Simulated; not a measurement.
All numbers below come from DFT PBE, scalar-relativistic, plane waves, PAW. Settings: cutoff 420 eV, Γ-centred meshes spaced at most about 0.3 Å⁻¹, and about 0.25 Å⁻¹ or finer for metals (2π included), Gaussian smearing. No spin polarisation.

All energies are static (0 K, no zero-point motion).

**Question.** Order these relaxed structures of Ga2GeSe2 by energy, lowest first, with the energy over the lowest of them.
A.

Space group Pmmm (No. 47). a = 4.847 Å, b = 5.309 Å, c = 5.606 Å, α = 90.00°, β = 90.00°, γ = 90.00°
```
atom  site  symmetry       x       y       z
  Ga    2p       m2m  0.5000  0.2495  0.5000
  Ge    1b       mmm  0.5000  0.0000  0.0000
  Se    2q       mm2  0.0000  0.0000  0.2523
```

B.

Space group P4/mmm (No. 123). a = 5.283 Å, b = 5.283 Å, c = 7.459 Å, α = 90.00°, β = 90.00°, γ = 90.00°
| atom | site | symmetry | x | y | z |
| --- | --- | --- | --- | --- | --- |
| Ga | 2f | mmm. | 0.0000 | 0.5000 | 0.0000 |
| Ge | 1c | 4/mmm | 0.5000 | 0.5000 | 0.0000 |
| Se | 2h | 4mm | 0.5000 | 0.5000 | 0.3265 |

**Answer.** A (0 meV/atom), B (230 meV/atom). Counting Ge or Se atoms around Ga (for each partner element, those within 1.25 times its shortest distance or 1.15 times the sum of covalent radii, where it is the nearest in units of that sum or under 1.3; the shortest distance is added where it exceeds 1.18 times the sum of covalent radii): A has Ga 6 from 3.1 Å; B has Ga 2. B holds Se–Se pairs (shortest 2.59 Å); in A the shortest Se–Se distance is 2.78 Å, near bonding range too. Both come from invented guesses. The lowest form computed isn't among them: it has space group P-3m1 (No. 164), 27.6 Å³/atom and lies 0.68 eV/atom below the best shown. Even the lowest of the cells shown lies +0.21 eV/atom against the elements.

Cells relaxed within their symmetry can be saddle points. Some candidate types were left out of the draw beforehand, so a known form may be missing.
